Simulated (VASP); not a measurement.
# From an unnamed-code input to VASP: CdTe (strained zincblende)

Unnamed-code input

```yaml
crystal:
  lattice:
    - [-0.0126824931, 3.2672726241, 3.2672726241]
    - [3.2672726241, -0.0126824931, 3.2672726241]
    - [3.2672726241, 3.2672726241, -0.0126824931]
  atoms:
    - { symbol: Cd, position: [-0.0003917198, -0.0003917198, -0.0003917198] }
    - { symbol: Te, position: [0.2503917198, 0.2503917198, 0.2503917198] }
kpoints:
  mp_grid: { grid: [6, 6, 6] }
  band_path:
    path:
      - [0.0, 0.0, 0.0]
      - [-0.5, -0.5, 0.0]
      - [-0.375, -0.375, 0.25]
      - [-0.375, 0.0, 0.375]
      - [0.0, 0.0, 0.5]
      - [-0.5, -0.25, 0.25]
    npoints: 1
hamiltonian:
  xc: r2scan
scf:
  occupations: { method: fixed }
  n_extra_bands: 4
output:
  forces: true
  stress: true
  eigenvalues: true
```

Write VASP inputs for this cell and level of theory.



INCAR

```
ISIF = 2
METAGGA = R2SCAN
IBRION = -1
NBANDS = 16
EDIFF = 1E-7
ALGO = Normal
LREAL = .FALSE.
PREC = Accurate
LWAVE = .FALSE.
LELF = .TRUE.
NELM = 120
ISMEAR = 0
ENCUT = 520
LCHARG = .TRUE.
NSW = 0
SIGMA = 0.01
LASPH = .TRUE.
```

KPOINTS

```
KPOINTS created by Atomic Simulation Environment
0
Gamma
6 6 6
0 0 0
```

KPOINTS_OPT

```
special points
6
Reciprocal
0.0000000000 0.0000000000 0.0000000000 1
-0.5000000000 -0.5000000000 0.0000000000 1
-0.3750000000 -0.3750000000 0.2500000000 1
-0.3750000000 0.0000000000 0.3750000000 1
0.0000000000 0.0000000000 0.5000000000 1
-0.5000000000 -0.2500000000 0.2500000000 1
```

POSCAR

```
Cd Te
 1.0000000000000000
    -0.0126824931000000    3.2672726240999999    3.2672726240999999
     3.2672726240999999   -0.0126824931000000    3.2672726240999999
     3.2672726240999999    3.2672726240999999   -0.0126824931000000
 Cd  Te
   1   1
Cartesian
 -0.0025547429213972 -0.0025547429213972 -0.0025547429213972
  1.6330204316963970  1.6330204316963970  1.6330204316963972
```

VASP ran with the recommended PBE PAW datasets (18 valence electrons in the cell). Other inputs would serve too.

|  | unnamed code | VASP |
| --- | --- | --- |
| gap between bands v and c | 1.16 eV | 1.15 eV |
| least direct gap | 1.16 eV | 1.15 eV |
| pressure | 0.2 GPa | 0.3 GPa |

The two codes use different PAW datasets and cutoffs. VASP's cell holds 18 valence electrons and the unnamed code's 36. The unnamed code's stress includes a Pulay correction; VASP's doesn't.

Time and hardware: the r2SCAN single point behind this (2 atoms in its input) took 2.2 min (wall time) on one MPI rank of Intel Xeon Platinum 8488C. Launch command: `mpirun -np 1 vasp_std`. The host was shared with other jobs.
